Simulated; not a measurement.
The cell is SiS2 built on the 3R-MoS2 prototype; cell and atoms were relaxed with r2SCAN+rVV10. It is trigonal, R3m (No. 160); conventional cell a = 3.227 Å, c = 18.030 Å, 18.06 Å³ an atom. Si has 6 S at 2.36 Å; S has 3 Si at 2.36 Å.

The questions ask for values computed with a plane-wave code on this geometry. Values at 0 K without nuclear motion; spin polarisation is off, and the phase may be a hypothetical one.

Given (10×10×10 mesh): PBE gives an indirect gap of 0.09 eV, from T to k = (0.200, 0.200, -0.300); the least direct gap is 1.04 eV at k = (0.200, 0.200, -0.300).

(1) How does the gap change from PBE to LDA (10×10×10)?

(2) Estimate the gap with r2SCAN on 10×10×10.

(3) What does HSE06 give for the gap (6×6×6 mesh)?

(4) What does PBE0 give for the gap (6×6×6 mesh)?

(5) Roughly how does the cost of the HSE06 run (6×6×6) compare with r2SCAN's (10×10×10)?

## Answers

(1) With LDA the bands overlap by 0.05 eV (counted from 1, band 8 peaks at T and band 9 bottoms out at k = (0.203, 0.203, -0.312)): no gap.

(2) With r2SCAN the valence top lies at T and the conduction bottom at k = (0.203, 0.203, -0.312), 0.35 eV higher; the smallest vertical gap, at k = (0.200, 0.200, -0.300), is 1.34 eV. The gap differs by +0.26 eV from PBE's.

(3) The HSE06 gap is indirect, 0.77 eV (T to k = (0.203, 0.203, -0.312)), below the direct gap of 1.85 eV at k = (1/6, 1/6, -1/3). The gap differs by +0.68 eV from PBE's.

(4) With PBE0 the valence top lies at T and the conduction bottom at k = (0.203, 0.203, -0.312), 1.47 eV higher; the smallest vertical gap, at k = (1/6, 1/6, -1/3), is 2.56 eV. The gap differs by +1.38 eV from PBE's.

(5) About 13 times as much (9 core-minutes against 40 core-seconds, on a shared machine).

Where an edge lies off the special points, it is a point of the mesh or the k point where a search put PBE's edge or least direct gap, reused for the other functionals, whose own edges may lie a little apart; PBE's own value is read along its path and can be a few hundredths of an eV high.

Gaps or overlaps of about a tenth of an eV are at the limit of these meshes: between the points read a gap can be smaller or closed.

Coordinates of k points refer to the reciprocal vectors of the primitive cell of the runs.
